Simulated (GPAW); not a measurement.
The system is NbW.

```
Nb W
1.0
     0.00000    2.67328    2.67328
     2.67328    0.00000    2.67328
     2.67328    2.67328    0.00000
Nb W
1 1
Direct
  0.00000 0.00000 0.00000
  0.50000 0.50000 0.50000
```

The cell was built by a generator and needn't be a form met in nature.

| Quantity | Value |
| --- | --- |
| Program | GPAW 26.7.0 |
| Task | relaxation of cell and atoms |
| Functional | BLYP |
| Potentials or basis | PAW data sets generated in the run's folder for this functional |
| Cutoff | 600 eV |
| Basis | pw |
| k mesh | 6 × 6 × 6 |
| Occupations | fermi-dirac, width 0.05 eV |
| Spin | no spin polarisation |

At the start: pressure 7.4 GPa; volume 19.10 Å³/atom.

Q: How do energy, volume and symmetry change on relaxing?

A: Over 3 steps the energy falls by 20.4 meV/atom and the volume is 19.99 Å³/atom (+4.6 %); space group Fm-3m (No. 225, to 0.05 Å).

The path:
```
step  energy change (eV)  largest force (eV/Å)  pressure (GPa)  volume (Å³)
   1              0.0000                0.0000            7.36        38.21
   2             -0.0262                0.0000            4.23        38.93
   3             -0.0409                0.0000            0.14        39.98
```

Final structure:
```yaml
crystal:
  lattice:
    - [0.00000, 2.71400, 2.71400]
    - [2.71400, 0.00000, 2.71400]
    - [2.71400, 2.71400, 0.00000]
  atoms:
    - { symbol: Nb, position: [0.00000, 0.00000, 0.00000] }
    - { symbol: W, position: [0.50000, 0.50000, 0.50000] }
```

Caveat: the real-space grid changes only in steps as the cell moves.

Run time: the BLYP cell relaxation behind this (2 atoms in its input) took 38 s of wall time on one thread of Arm Neoverse V2. The host was shared with other jobs.
